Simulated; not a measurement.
A crystal relaxed with r2SCAN has space group P3m1 (No. 156) and a = 3.897 Å, c = 10.886 Å.

| atom | site | x | y | z |
| --- | --- | --- | --- | --- |
| Sc | 1b | 0.3333 | 0.6667 | 0.0168 |
| Xx | 1b | 0.3333 | 0.6667 | 0.4589 |
| Sc | 1c | 0.6667 | 0.3333 | 0.2154 |
| Xx | 1c | 0.6667 | 0.3333 | 0.7577 |
| N | 1b | 0.3333 | 0.6667 | 0.2005 |
| N | 1b | 0.3333 | 0.6667 | 0.6991 |
| N | 1c | 0.6667 | 0.3333 | 0.4058 |
| N | 1c | 0.6667 | 0.3333 | 0.9957 |

r2SCAN gives an indirect gap of 1.97 eV, from K to Γ; the least direct gap is 2.07 eV at K. With HSE06 the valence top lies at K and the conduction bottom at Γ, 2.64 eV higher; the smallest vertical gap, at K, is 2.79 eV. Meshes: r2SCAN 12×12×2, HSE06 6×6×2. r2SCAN's ε∞ is 6.6 along x and y, 6.7 along z.

**Question.** Which element is Xx?
A. Y
B. La
C. Lu

**Answer.** B. Xx is La: LaScN2, ordered on the wurtzite lattice (P3m1) with 8 atoms a cell (it has left that coordination). Around Sc lie 4 N at 2.00–2.26 Å; around La lie 4 N at 2.32–2.62 Å; around Sc lie 5 N at 2.07–2.39 Å; around La lie 4 N at 2.34–2.59 Å; around N lie 4 Sc at 2.00–2.26 Å; around N lie 4 La at 2.34–2.62 Å; around N lie 1 Sc at 2.07 Å and 3 La at 2.32 Å; around N lie 4 Sc at 2.26–2.39 Å and 1 La at 2.59 Å.

(Calculated; spin-unpolarised; the phase may be known or hypothetical.)

Spin-orbit coupling is left out.

The meshes of the hybrids are coarse, so their gaps aren't converged to the digits shown.

For a response run the program warns that the ground state's bands aren't all converged, so ε∞ carries an extra error.

Run times: 7 timed runs behind this (inputs of 8 atoms) took 18 to 94 s of wall time each (median 68 s), on 2 threads of AMD EPYC 7R13 (Zen 3), plus one NVIDIA H100 GPU for 3 of the runs. Of these: r2SCAN single point, 20 s on 2 threads; HSE06 single point, 68 s on one NVIDIA H100 GPU, with 2 threads; r2SCAN relaxation, 94 s on 2 threads. Each time covers all that its run computed. The hosts were shared, so the times are rough. The program was a development build.
